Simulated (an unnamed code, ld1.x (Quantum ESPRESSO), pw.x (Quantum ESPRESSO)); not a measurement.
## From atom to crystal: TM potential for platinum (Pt)

Pt (Z = 78), norm-conserving Troullier–Martins (Kleinman–Bylander form), made with ld1.x (Quantum ESPRESSO) 7.5 (PBEsol, scalar-relativistic). Core [Xe] 4f14, reference 5d9 6s1 6p0. Waves: 6p (bound, empty): rc 3.95 bohr; 5d (bound): rc 2.10 bohr; 6s (bound): rc 2.25 bohr. Local part: the s channel. Core correction: Bessel-smoothed model core, default radius (core density twice the valence density).

Atomic tests: cutoffs needed: 40 Ry and 55 Ry (the cutoffs (Ry, on a coarse ladder) from which the occupation-weighted sum of valence levels, in a spherical-Bessel basis at the reference potential, stays within 10 and 1 mRy of its value at 400 Ry); ghost test: no extra level below or beside the all-electron valence levels (p, d, s, f tested) (spherical-Bessel basis up to 400 Ry, 20 bohr box); largest excitation error: -1022 meV (all-electron minus pseudo) for 5d6 6s0 6p0, out of 7 test configurations.

Crystal test: bcc Pt in pw.x 7.5, no spin, 15³ k-points, Fermi–Dirac smearing 0.01 Ry, cutoffs 70/280 Ry. The reference is all-electron LAPW (unnamed code) with the same functional, mesh and smearing; V0 and B0 come from Birch–Murnaghan fits to the pressures at five volumes. Errors are pseudo minus all-electron; Δ is the rms difference of the E(V) curves that follow from these fits, minima aligned, over ±6 % about the mean V0. Mesh and smearing are coarse, so the numbers serve the comparison and aren't converged zero-temperature values; the lattice is a test structure that the element need not adopt.

All-electron: a0 = 3.122 Å (V0 = 15.22 Å³/atom), B0 = 273.8 GPa.

How far does the potential miss the all-electron equation of state?

mean pressure error (GPa): +12.27; a0 (Å): 3.166; a0 error (%): +1.40; B0 error (%): -3.3; Δ (meV/atom): 38.6. The largest radius (3.95 bohr) exceeds half the bond length (2.56 bohr), so the spheres overlap, which is one possible source of error among others. This is a poor potential for the solid.

```tsv
V (Å³/atom)	P all-electron (GPa)	P pseudo (GPa)
14.538	14.14	29.43
14.920	5.68	19.26
15.303	-1.52	10.56
15.686	-7.65	3.12
16.068	-12.86	-3.24
```

At the middle volume, how do free energy and pressure move when the wave cutoff is lowered (ecutrho kept at four times it)?

| cutoff (Ry) | shift of F (meV/atom) | shift of P (GPa) |
| --- | --- | --- |
| 32 | +874.8 | -58.59 |
| 42 | +29.1 | -2.73 |
| 56 | +8.5 | -0.04 |

The run at the middle volume (120 k-points, 7 iterations) took about 17 s on one core of a shared host (Neoverse-V1, 32 threads, 247 GiB, load 19).
